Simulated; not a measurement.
**Ta3N: competing structures**

Level of theory: DFT PBE, scalar-relativistic, plane waves, PAW. All cells share a 420 eV cutoff and Γ-centred k meshes spaced at most about 0.3 Å⁻¹ (about 0.25 or finer for metals, 2π included). No spin polarisation.

Energies over the elements count from the elements' standard structures at the same level (N₂ as a molecule), with no fitted energy shifts.

These are static total energies at zero pressure. Larger cells and other orderings weren't all tried, so the list isn't exhaustive. These runs have no spin–orbit coupling, which can matter for Ta.

Invented guesses and database cells were relaxed alike, and ends that match in structure were merged. ΔE counts from the first row. Coordination counts Ta atoms around N (those within 1.25 times the shortest such distance or 1.15 times the sum of covalent radii; a plus sign parts nearer from farther groups). The ends were matched against large subsets of the Crystallography Open Database and the Materials Project, so a missing match doesn't prove that a structure is unreported.

```tsv
#	reached from	type and space group	atoms	Å³/atom	coordination	ΔE (meV/atom)	gap on mesh (eV)	in databases
1	random cell	R-3m (No. 166)	4	15.0	N 6	0	0.00	no match
2	a Materials Project cell	P-3m1 (No. 164)	4	14.9	N 6	113	0.00	Materials Project
3	random cell	P-62m (No. 189)	4	17.8	N 3	924	0.00	no match
4	Na3As type (P6_3/mmc)	P6_3/mmc (No. 194)	8	15.7	N 2+3	943	0.00	no match
5	random cell	P4/mmm (No. 123)	4	18.0	N 4	1066	0.00	no match
6	random cell	P-6m2 (No. 187)	4	19.5	N 6	1166	0.00	no match
7	anti-BiF3 (D0_3) type (Fm-3m)	BiF3 (D0_3), Fm-3m (No. 225)	4	15.7	N 8+6	1653	0.00	no match
8	random cell	Im-3m (No. 229)	4	16.5	N 6	1757	0.00	no match
```

The lowest: Space group R-3m (No. 166), trigonal, a = 3.079 Å, c = 21.925 Å. Ta on a site of symmetry 3m is surrounded by 3 N at 2.18 Å and 12 Ta at 2.98–3.09 Å; Ta on a site of symmetry -3m is surrounded by 12 Ta at 2.98–3.08 Å; around N lie 6 Ta at 2.18 Å. Its energy over the elements is −0.57 eV/atom. It lies below the elements, which doesn't yet make it stable against other compounds or structures. It is an invented cell; the lowest one relaxed from a database has space group P-3m1 (No. 164) and lies 113 meV/atom higher.

```
Ta N
1.0
     1.53958    0.88888    7.30826
    -1.53958    0.88888    7.30826
     0.00000   -1.77776    7.30826
Ta N
3 1
Direct
  0.72421 0.72421 0.72421
  0.27579 0.27579 0.27579
  0.50000 0.50000 0.50000
  0.00000 0.00000 0.00000
```

The second: Space group P-3m1 (No. 164), trigonal, a = 3.022 Å, c = 7.558 Å. Ta on a site of symmetry -3m has 12 Ta at 3.02 Å; around Ta on a site of symmetry 3m lie 3 N at 2.18 Å and 12 Ta at 3.02–3.15 Å; around N lie 6 Ta at 2.18 Å. Counting Ta atoms around N, the first and the second both have N 6. Cells relaxed within their symmetry can be saddle points.

```xyz
4
Lattice="3.0218 0.0000 0.0000 -1.5109 2.6169 0.0000 0.0000 0.0000 7.5576" Properties=species:S:1:pos:R:3 pbc="T T T"
Ta    0.0000    0.0000    3.7788
Ta    0.0000    1.7446    1.3120
Ta    1.5109    0.8723    6.2456
N     0.0000    0.0000    0.0000
```

Some candidate types were left out of the draw beforehand, so a known form may be missing.
